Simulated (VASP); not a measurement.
GaF:

```
CELL_PARAMETERS angstrom
0.00000 2.57696 2.57696
2.57696 0.00000 2.57696
2.57696 2.57696 0.00000
ATOMIC_POSITIONS crystal
Ga 0.25000 0.25000 0.25000
F 0.00000 0.00000 0.00000
```

The cell was built by a generator and needn't be a form met in nature.

```yaml
Program: VASP 6.6.1
Task: relaxation of cell and atoms
Functional: revPBE
Potentials_or_basis: VASP PAW PBE potentials, release 64 (Ga_d, F)
Cutoff: 600 eV
k_mesh: 9 × 9 × 9
Occupations: fermi-dirac, width 0.05 eV
Spin: no spin polarisation
```

At the start: pressure 16.5 GPa; volume 17.11 Å³/atom.

Q: How do energy, volume and symmetry change on relaxing?

A: Over 4 steps the energy falls by 274.6 meV/atom and the volume is 23.99 Å³/atom (+40.2 %); space group F-43m (No. 216, to 0.05 Å).

Step by step:
```tsv
step	energy change (eV)	largest force (eV/Å)	pressure (GPa)	volume (Å³)
1	0.0000	0.0000	16.52	34.23
2	-0.5112	0.0000	3.01	43.73
3	-0.5470	0.0000	0.67	46.94
4	-0.5493	0.0000	0.05	47.98
```

Final structure:
```
Ga F
1.0
     0.00000    2.88400    2.88400
     2.88400    0.00000    2.88400
     2.88400    2.88400    0.00000
Ga F
1 1
Direct
  0.25000 0.25000 0.25000
  0.00000 0.00000 0.00000
```

Caveat: the volume moved by over 15 % at a fixed basis, so the end points are rough; the PAW data sets were made with another functional, which shifts forces and pressure a little.

Cost: the revPBE cell relaxation behind this (2 atoms in its input) took 1.9 min of wall time on one MPI rank of Intel Xeon Platinum 8488C (Sapphire Rapids). Launch command: `mpirun -np 1 vasp_std > vasp.out`. The host was shared with other jobs, which can slow a run.
